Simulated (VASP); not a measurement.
# H2Os (P4/mmm) in VASP: reference runs

Aim: a first look at H2Os with PBE, on the cell as given and on a disturbed one.

All numbers are computed with VASP 6.6.1; they aren't measurements. Logs are shortened: lines on timing, memory, paths and dates and some standing lists are left out, and cuts for length are marked.

## 1. The crystal as given

Symmetry: P4/mmm, No. 123, tetragonal system. Conventional cell: a = 2.492 Å, b = 2.492 Å, c = 4.602 Å, α = 90.00°, β = 90.00°, γ = 90.00°. Around H (site symmetry 4mm) lie 1 H at 0.97 Å. Around Os (site symmetry 4/mmm) lie 2 H at 1.82 Å.

The cell was built by a generator and needn't be a form met in nature.

## 2. Single point, PBE

INCAR reads:

```
ALGO = Normal ; EDIFF = 1E-7
ENCUT = 520 ; GGA = PE
ISIF = 2 ; ISMEAR = -1
LASPH = T ; LCHARG = F
LREAL = F ; LWAVE = F
NBANDS = 12 ; NELM = 100
PREC = Accurate ; SIGMA = 0.05
```

KPOINTS reads:

```
k-points
0
Gamma
  11 11 6
```

POSCAR reads:

```
H2Os
1.0
    2.4917700000      0.0000000000      0.0000000000
    0.0000000000      2.4917700000      0.0000000000
    0.0000000000      0.0000000000      4.6022600000
H Os
2 1
Direct
    0.5000000000      0.5000000000      0.3950400000
    0.5000000000      0.5000000000      0.6049600000
    0.5000000000      0.5000000000      0.0000000000
```

Potentials or basis: VASP PAW PBE potentials, release 64 (H, Os).

The run is started by

```console
$ cat potpaw_PBE.64/H/POTCAR potpaw_PBE.64/Os/POTCAR > POTCAR
$ mpirun -np 1 vasp_std > vasp.out
```

OUTCAR:

```text
EDIFF = 1E-7
   ENCUT = 520
   GGA = PE
   ISIF = 2
   ISMEAR = -1
   LASPH = T
   LREAL = F
   NELM = 100
   PREC = Accurate

 ion  position               nearest neighbor table
   1  0.500  0.500  0.395-   3 1.82
   2  0.500  0.500  0.605-   3 1.82
   3  0.500  0.500  0.000-   1 1.82   2 1.82

  LATTYP: Found a simple tetragonal cell.
 ALAT       =     2.4917700000
 C/A-ratio  =     1.8469842722

  Lattice vectors:

 A1 = (   2.4917700000,   0.0000000000,   0.0000000000)
 A2 = (   0.0000000000,   2.4917700000,   0.0000000000)
 A3 = (   0.0000000000,   0.0000000000,   4.6022600000)

Analysis of symmetry for initial positions (statically):
=====================================================================
 Subroutine PRICEL returns:
 Original cell was already a primitive cell.

 Routine SETGRP: Setting up the symmetry group for a
 simple tetragonal supercell.

 Subroutine GETGRP returns: Found 16 space group operations
 (whereof 16 operations were pure point group operations)
 out of a pool of 16 trial point group operations.

The static configuration has the point symmetry D_4h.

Analysis of symmetry for dynamics (positions and initial velocities):
=====================================================================
 Subroutine PRICEL returns:
 Original cell was already a primitive cell.

 Routine SETGRP: Setting up the symmetry group for a
 simple tetragonal supercell.

 Subroutine GETGRP returns: Found 16 space group operations
 (whereof 16 operations were pure point group operations)
 out of a pool of 16 trial point group operations.

The dynamic configuration has the point symmetry D_4h.

 Subroutine INISYM returns: Found 16 space group operations
 (whereof 16 operations are pure point group operations),
 and found     1 'primitive' translations

----------------------------------------------------------------------------------------

                                     Primitive cell

  volume of cell :      28.5751

  direct lattice vectors                    reciprocal lattice vectors
     2.491770000  0.000000000  0.000000000     0.401321149  0.000000000  0.000000000
     0.000000000  2.491770000  0.000000000     0.000000000  0.401321149  0.000000000
     0.000000000  0.000000000  4.602260000     0.000000000  0.000000000  0.217284552

  length of vectors
     2.491770000  2.491770000  4.602260000     0.401321149  0.401321149  0.217284552

  position of ions in fractional coordinates (direct lattice)
     0.500000000  0.500000000  0.395040000
     0.500000000  0.500000000  0.604960000
     0.500000000  0.500000000  0.000000000

  ion indices of the primitive-cell ions
   primitive index   ion index
                 1           1
                 2           2
                 3           3

----------------------------------------------------------------------------------------

 KPOINTS: k-points

Automatic generation of k-mesh.
 Grid dimensions read from file:
 generate k-points for:   11   11    6

 Generating k-lattice:

  Cartesian coordinates                     Fractional coordinates (reciprocal lattice)
     0.036483741  0.000000000  0.000000000     0.090909091  0.000000000  0.000000000
     0.000000000  0.036483741  0.000000000     0.000000000  0.090909091  0.000000000
     0.000000000  0.000000000  0.036214092     0.000000000  0.000000000  0.166666667

  Length of vectors
     0.036483741  0.036483741  0.036214092

  Shift w.r.t. Gamma in fractional coordinates (k-lattice)
     0.000000000  0.000000000  0.000000000

 Subroutine IBZKPT returns following result:
 ===========================================

 Found     84 irreducible k-points:

 Following reciprocal coordinates:
            Coordinates               Weight
  0.000000  0.000000  0.000000      1.000000
  0.090909  0.000000  0.000000      4.000000
  0.181818  0.000000  0.000000      4.000000
  0.272727  0.000000  0.000000      4.000000
  0.363636  0.000000  0.000000      4.000000
  0.454545  0.000000  0.000000      4.000000
[... 16 lines left out ...]
  0.090909  0.000000  0.166667      8.000000
  0.181818  0.000000  0.166667      8.000000
 [... further k-points ...]
   k-points           NKPTS =     84   k-points in BZ     NKDIM =     84   number of bands    NBANDS=     12
   number of dos      NEDOS =    301   number of ions     NIONS =      3
   total plane-waves  NPLWV =  14400
   dimension x,y,z NGX =    20 NGY =   20 NGZ =   36
   dimension x,y,z NGXF=    40 NGYF=   40 NGZF=   72
   ions per type =               2   1
   NGX,Y,Z   is equivalent  to a cutoff of  13.34, 13.34, 13.00 a.u.
   NGXF,Y,Z  is equivalent  to a cutoff of  26.69, 26.69, 26.01 a.u.
 SYSTEM =  unknown system
   PREC   = accura    normal or accurate (medium, high low for compatibility)
   ISTART =      0    job   : 0-new  1-cont  2-samecut
   ICHARG =      2    charge: 1-file 2-atom 10-const
   ISPIN  =      1    spin polarized calculation?
   LNONCOLLINEAR =      F non collinear calculations
   LSORBIT =      F    spin-orbit coupling
   LASPH  =      T    aspherical Exc in radial PAW
   ENCUT  =  520.0 eV  38.22 Ry    6.18 a.u.   4.63  4.63  8.56*2*pi/ulx,y,z
   NELM   =    100;   NELMIN=  2; NELMDL= -5     # of ELM steps
   EDIFF  = 0.1E-06   stopping-criterion for ELM
   LREAL  =      F    real-space projection
   EDIFFG = 0.1E-05   stopping-criterion for IOM
   NSW    =      0    number of steps for IOM
   IBRION =     -1    ionic relax: 0-MD 1-quasi-New 2-CG
   NFREE  =      0    steps in history (QN), initial steepest desc. (CG)
   ISIF   =      2    stress and relaxation
   ISYM   =      2    0-nonsym 1-usesym 2-fastsym
   POTIM  = 0.5000    time-step for ionic-motion
   TEBEG  =    0.0;   TEEND  =   0.0 temperature during run
   PSTRESS=    0.0 pullay stress
   NELECT =      10.0000    total number of electrons
   NUPDOWN=      -1.0000    fix difference up-down
   EMIN   =  10.00;   EMAX   =-10.00  energy-range for DOS
   EFERMI =   0.00;   METHOD = LEGACY
   ISMEAR =    -1;   SIGMA  =   0.05  broadening in eV -4-tet -1-fermi 0-gaus
   EFERMI_NEDOS =   21; number of points for ismear=-14 and -15
   IALGO  =     38    algorithm
   IMIX   =      4    mixing-type and parameters
     AMIX     =   0.40;   BMIX     =  1.00
     AMIX_MAG =   1.60;   BMIX_MAG =  1.00
  volume/ion in A,a.u.               =       9.53        64.28
  Fermi-wavevector in a.u.,A,eV,Ry     =   1.153663  2.180108 18.108530  1.330939
  Thomas-Fermi vector in A             =   2.290306
   LORBIT       =      0    0 simple, 1 ext, 2 COOP (PROOUT), +10 PAW based schemes
   GGA     = PE    functional components
   LHFCALC =     F    Hartree Fock is set to
   AEXX    =    0.0000 exact exchange contribution
   IVDW    =     0    specifies the selected vdW correction
   LEPSILON=     F    determine dielectric tensor
   LRPA    =     F    only Hartree local field effects (RPA)
 non-spin polarized calculation
  energy-cutoff  :      520.00
  volume of cell :       28.58
 maximum number of plane-waves:       793
 NGX is ok and might be reduce to    20
   NGX =  9   NGY =  9   NGZ = 17

 number of electron      10.0000001 magnetization

 Free energy of the ion-electron system (eV)
  ---------------------------------------------------
  ext. energy  EPLUGINS =         0.00000000
  ---------------------------------------------------
  free energy    TOTEN  =       -15.77447342 eV

  energy without entropy =      -15.76114062  energy(sigma->0) =      -15.76780702

 E-fermi :   3.3994     XC(G=0): -10.7301

 val. band max:        3.3993872255   @ k =   0.1818   0.0000   0.1667
 cond. band min:       3.4002255673   @ k =   0.3636   0.0000   0.3333
 fundamental gap:      0.0008383417
 Fermi energy:         3.3994292578

 k-point     1 :       0.0000    0.0000    0.0000
  band No.  band energies     occupation
      1      -6.6531      2.00000
      2      -3.5626      2.00000
      3      -2.3896      2.00000
      4       2.6933      2.00000
      5       4.4303      0.00000
      6       4.4303      0.00000
      7       6.1073      0.00000
      8       6.3785      0.00000
      9      16.6422      0.00000
     10      17.7059      0.00000
     11      20.7702      0.00000
     12      20.7702      0.00000

 k-point     2 :       0.0909    0.0000    0.0000
  band No.  band energies     occupation
      1      -6.4852      2.00000
      2      -3.3041      2.00000
      3      -2.1058      2.00000
      4       2.2891      2.00000
      5       4.4729      0.00000
      6       4.6063      0.00000
      7       6.0214      0.00000
      8       6.1797      0.00000
      9      16.2183      0.00000
     10      16.9575      0.00000
     11      20.8507      0.00000
     12      21.1610      0.00000

 k-point     3 :       0.1818    0.0000    0.0000
  band No.  band energies     occupation
      1      -6.0352      2.00000
      2      -2.8174      2.00000
      3      -1.0334      2.00000
      4       1.3776      2.00000
      5       4.5890      0.00000
      6       5.0099      0.00000
      7       5.1596      0.00000
      8       6.3779      0.00000
      9      13.6333      0.00000
     10      17.6819      0.00000
     11      20.1641      0.00000
     12      22.1219      0.00000
[... 286 lines left out ...]
 k-point    23 :       0.0909    0.0000    0.1667
  band No.  band energies     occupation
      1      -6.2255      2.00000
      2      -3.3545      2.00000
      3      -2.1061      2.00000
      4       1.2692      2.00000
      5       3.9988      0.00001
      6       4.4633      0.00000
      7       6.0216      0.00000
      8       7.9524      0.00000
      9      15.7687      0.00000
     10      17.6764      0.00000
     11      21.3147      0.00000
     12      21.4747      0.00000

 k-point    24 :       0.1818    0.0000    0.1667
  band No.  band energies     occupation
      1      -5.7768      2.00000
      2      -2.8510      2.00000
      3      -1.0393      2.00000
      4       0.9772      2.00000
      5       3.3994      1.00042
      6       4.5801      0.00000
      7       5.1601      0.00000
      8       8.5964      0.00000
      9      13.8858      0.00000
     10      17.2398      0.00000
     11      20.7433      0.00000
     12      22.1082      0.00000

 [... further k-points ...]
[... 5 lines left out ...]
  --------------------------------------------------------------------------------------
  -------------------------------------------------------------------------------------
  Total        0.0524114      0.0524114     -0.0738686      0.0000000      0.0000000      0.0000000
  in kB        2.9386585      2.9386585     -4.1417434      0.0000000      0.0000000      0.0000000
  external PRESSURE =       0.5785246 kB  Pullay stress =       0.0000000 kB

 VOLUME and BASIS-vectors are now :
 -----------------------------------------------------------------------------
  energy-cutoff  :      520.00
  volume of cell :       28.58
      direct lattice vectors                 reciprocal lattice vectors
     2.491770000  0.000000000  0.000000000     0.401321149  0.000000000  0.000000000
     0.000000000  2.491770000  0.000000000     0.000000000  0.401321149  0.000000000
     0.000000000  0.000000000  4.602260000     0.000000000  0.000000000  0.217284552

 POSITION                                       TOTAL-FORCE (eV/Angst)
 -----------------------------------------------------------------------------------
      1.24588      1.24588      1.81808         0.000000      0.000000      0.049020
      1.24588      1.24588      2.78418        -0.000000     -0.000000     -0.049020
      1.24588      1.24588      0.00000         0.000000      0.000000      0.000000
 -----------------------------------------------------------------------------------
    total drift:                               -0.000000      0.000000     -0.000000

  FREE ENERGIE OF THE ION-ELECTRON SYSTEM (eV)
  ---------------------------------------------------
  free  energy   TOTEN  =       -15.7744734203 eV

  energy  without entropy=      -15.7611406182  energy(sigma->0) =      -15.76780702
```

It took 20 s on 1 thread of Intel Xeon Platinum 8375C at 2.90GHz (Ice Lake), shared host; peak memory 0.16 GiB.

What came out:

| Item | Value |
| --- | --- |
| Free energy | -15.7745 eV |
| Pressure | 0.1 GPa |
| Largest force | 0.049 eV/Å |
| Band gap on the k mesh | none (metal or under the smearing width) |

Forces in eV/Å, atoms in the order of the input:
```
H    0.000  0.000  0.049
H    0.000  0.000 -0.049
Os   0.000  0.000  0.000
```

Levels at points of the mesh, in eV from the Fermi level:
| k point | band 1 | band 2 | band 3 | band 4 | band 5 | band 6 | band 7 | band 8 | band 9 | band 10 |
| --- | --- | --- | --- | --- | --- | --- | --- | --- | --- | --- |
| (0.00, 0.00, 0.00) | -10.05 | -6.96 | -5.79 | -0.71 | 1.03 | 1.03 | 2.71 | 2.98 | 13.24 | 14.31 |
| (0.00, 0.00, 0.50) | -8.31 | -7.77 | -5.79 | -4.59 | 0.99 | 0.99 | 2.98 | 6.79 | 13.50 | 16.21 |

The run has no spin-orbit coupling, so splittings on Os are missing.

## 3. Single point, PBE (atoms moved at random, drawn with an rms of 0.05 Å)

INCAR reads:

```
ALGO = Normal
EDIFF = 1E-7
ENCUT = 520
GGA = PE
ISIF = 2
ISMEAR = -1
LASPH = True
LCHARG = True
LELF = True
LREAL = False
LVHAR = True
LWAVE = False
NBANDS = 12
NELM = 80
PREC = Accurate
SIGMA = 0.05
```

KPOINTS is that of step 2.

POSCAR reads:

```
H2Os
1.0
    2.4917700000      0.0000000000      0.0000000000
    0.0000000000      2.4917700000      0.0000000000
    0.0000000000      0.0000000000      4.6022600000
H Os
2 1
Direct
    0.5027080000      0.5012860000      0.3927760000
    0.5000690000      0.5215590000      0.6080670000
    0.5043730000      0.4965970000     -0.0020010000
```

Potentials or basis: VASP PAW PBE potentials, release 64 (H, Os).

The run is started by

```console
$ cat potpaw_PBE.64/H/POTCAR potpaw_PBE.64/Os/POTCAR > POTCAR
$ mpirun -np 1 vasp_std > vasp.out
```

Run time: 98 s. Hardware: 1 thread of Intel Xeon Platinum 8375C at 2.90GHz (Ice Lake), shared host; peak memory 0.25 GiB.

Results (log left out):

```
Free energy            : -15.7687 eV
Pressure               : 0.1 GPa
Largest force          : 0.307 eV/Å
Band gap on the k mesh : none (metal or under the smearing width)
```

Forces on the atoms (eV/Å):
```
H   -0.004  0.037  0.159
H    0.007 -0.053 -0.303
Os  -0.003  0.016  0.144
```

Stress tensor (GPa, compression positive):
```
 0.32  0.00  0.01
 0.00  0.29 -0.06
 0.01 -0.06 -0.41
```

Levels at points of the mesh, in eV from the Fermi level:
| k point | band 1 | band 2 | band 3 | band 4 | band 5 | band 6 | band 7 | band 8 | band 9 | band 10 |
| --- | --- | --- | --- | --- | --- | --- | --- | --- | --- | --- |
| (0.00, 0.00, 0.00) | -9.99 | -6.95 | -5.79 | -0.78 | 1.03 | 1.03 | 2.84 | 2.98 | 13.15 | 14.40 |
| (0.00, 0.00, 0.50) | -8.19 | -7.78 | -5.79 | -4.66 | 0.99 | 0.99 | 2.98 | 6.92 | 13.45 | 16.21 |

The run has no spin-orbit coupling, so splittings on Os are missing.
